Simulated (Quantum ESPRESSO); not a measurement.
ZrB, 2 atoms in the cell. It takes space group Pmm2 (No. 25, orthorhombic). The conventional cell has a = 3.306 Å, b = 3.355 Å, c = 2.943 Å, α = 90.00°, β = 90.00°, γ = 90.00°. Zr (site symmetry mm2) has 8 B at 2.60 to 2.99 Å and 2 Zr at 2.94 Å as nearest neighbours. Around B (site symmetry mm2) lie 8 Zr at 2.60 to 2.99 Å and 2 B at 2.94 Å. The cell was built by a generator and needn't be a form met in nature.

```yaml
Program: Quantum ESPRESSO 7.5
Task: single point
Functional: BP86
Potentials_or_basis: GBRV 1.5 LDA
Cutoff: 612 eV
Density_cutoff: 4898 eV
k_mesh: 8 × 8 × 9
Occupations: cold, width 0.2 eV
Spin: no spin polarisation
Mixing_beta: 0.5
Most_SCF_iterations: 120
SCF_threshold: 4e-10 Ry
```

Potentials or basis: GBRV 1.5 LDA.

Run with:

```console
$ OMP_NUM_THREADS=1 python run.py
```

Hardware: 1 thread of Intel(R) Xeon(R) 6975P-C (Granite Rapids), on a shared host.

Q: Estimate the wall time of this run.

A: Run time: 15 s on 1 thread of Intel(R) Xeon(R) 6975P-C (Granite Rapids), with other jobs on the host, peak memory 0.16 GiB. Counts: scf iterations 10, k pools 1, bands 13, k points 125, g dense 25403.
